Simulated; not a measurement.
Level of theory: DFT PBE, scalar-relativistic, plane waves, PAW. Cutoff 420 eV, Γ-centred meshes of about 0.25 Å⁻¹ or finer for metals and 0.3 Å⁻¹ for insulators (2π included), Gaussian smearing. No spin polarisation.

Temperature and zero-point effects are left out.

Two forms of KPd₂Se₂I were relaxed alike.

A.

```
CELL_PARAMETERS angstrom
2.77415 -9.62951 0.00000
2.77415 9.62951 0.00000
0.00000 0.00000 3.68598
ATOMIC_POSITIONS crystal
K 0.50000 0.50000 0.00000
Pd 0.00000 0.50000 0.50000
Pd 0.50000 0.00000 0.50000
Se 0.19418 0.80582 0.00000
Se 0.80582 0.19418 0.00000
I 0.00000 0.00000 0.50000
```

B.

```
CELL_PARAMETERS angstrom
4.75588 0.00000 0.00000
0.00000 4.75588 0.00000
0.00000 0.00000 7.87885
ATOMIC_POSITIONS crystal
K 0.50000 0.50000 0.39590
Pd 0.50000 0.50000 0.92366
Pd 0.00000 0.00000 0.13876
Se 0.50000 0.00000 0.01705
Se 0.00000 0.50000 0.01705
I 0.00000 0.00000 0.50759
```

Question: Which would you expect to be lower, and how large is the difference?

Answer: B is lower, by 12 meV/atom. A has space group Cmmm (No. 65), 32.8 Å³/atom and no gap on its mesh; B has space group P4mm (No. 99), 29.7 Å³/atom and no gap. Counting I or Se atoms around K and Pd (for each partner element, those within 1.25 times its shortest distance or 1.15 times the sum of covalent radii, where it is the nearest in units of that sum or under 1.3; a plus sign parts groups by distance over the sum of covalent radii; a slash parts the counts of unlike sites), A has K 4, Pd 4 and B has K 4+4, Pd 4/5. In A, K has 4 I at 3.33 Å and 2 K at 3.69 Å; Pd has 4 Se at 2.54 Å and 2 Pd at 2.77 Å; Se has 4 Pd at 2.54 Å, 4 Se at 3.51–3.69 Å and 2 I at 4.17 Å; I is surrounded by 4 K at 3.33 Å, 2 I at 3.69 Å and 4 Se at 4.17 Å. In B, around K lie 4 I at 3.48 Å, 5 Pd at 3.72–3.93 Å, 4 Se at 3.82 Å and 1 Pd at 4.16 Å; Pd on its first site has 4 Se at 2.49 Å, 1 K at 3.72 Å, 4 Pd at 3.77 Å and 1 K at 4.16 Å; Se has 4 Pd at 2.49–2.56 Å, 4 Se at 3.36 Å and 2 K at 3.82 Å; around I lie 1 Pd at 2.91 Å and 4 K at 3.48 Å; 1 more site not described. Both come from trial cells of a structure search, whose lowest cell (I4mm, 28.7 Å³/atom) lies 45 meV/atom below the lower of the two.

The k mesh leaves some 4 meV/atom of noise in the energy of each metallic cell. No dispersion correction is applied, so the spacing and binding between layers, chains or molecules are poorly described (Cmmm), and this can change margins and order among such cells. Spin–orbit coupling, which can matter for I, is left out. Trial moments fell under 0.15 μB along the way in Cmmm and P4mm; another start might hold them. Cells relaxed within their symmetry can be saddle points. Some types were kept out of the candidates beforehand, so the set may lack a known form.

Wall time of the runs with 6 atoms in the input, where recorded: PBE single point (4 runs), 21 to 31 s each on one thread; PBE cell relaxation (3 runs), 56 s to 3.2 min each on 1 to 4 threads. They ran on Intel Xeon 6975P-C (Granite Rapids). Launch command of the longest: `dft run input.yaml --threads 1 --pin off --max-ram 2560MiB --backend cpu --events-out ev --progress --plain --runs-dir out`. This isn't a like-for-like benchmark. The hosts were shared with other jobs. The program was a development build.
